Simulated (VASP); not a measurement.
Runs of VASP 6.6.1 on Ni5C2. The cell holds a slab with vacuum, 7 atoms: a = 2.492 Å, b = 2.492 Å, c = 23.486 Å, α = 90.00°, β = 90.00°, γ = 120.00°. The cell was built by a generator and needn't be a form met in nature.

```tsv
level	gap on the mesh (eV)	moment (μB)	largest force (eV/Å)
optB88-vdW	none	3.14	(a)
vdW-DF2	none	2.98	0.38
optB86b-vdW	none	(b)	0.31
rev-vdW-DF2	none	3.24	0.29
vdW-DF	none	3.20	0.20
```

Alike in all rows: task single point; potentials or basis VASP PAW PBE potentials, release 64 (Ni, C); spin collinear, ferromagnetic start; cell as given; k mesh 12 × 12 × 1; cutoff (eV) 520; smearing fermi-dirac 0.05 eV.

Problem. Fill in the values left out.

Solution. (a) 0.19; (b) 3.27.

Caveats: the PAW data sets were made with another functional, which shifts forces and pressure a little.

A gap of «none» marks a metal or a gap under the smearing width.

Cost: 5 timed runs behind this (inputs of 7 atoms) took 9.9 to 16 min of wall time each (median 10 min), on one MPI rank of Intel Xeon 6975P-C (Granite Rapids). The hosts were shared with other jobs.
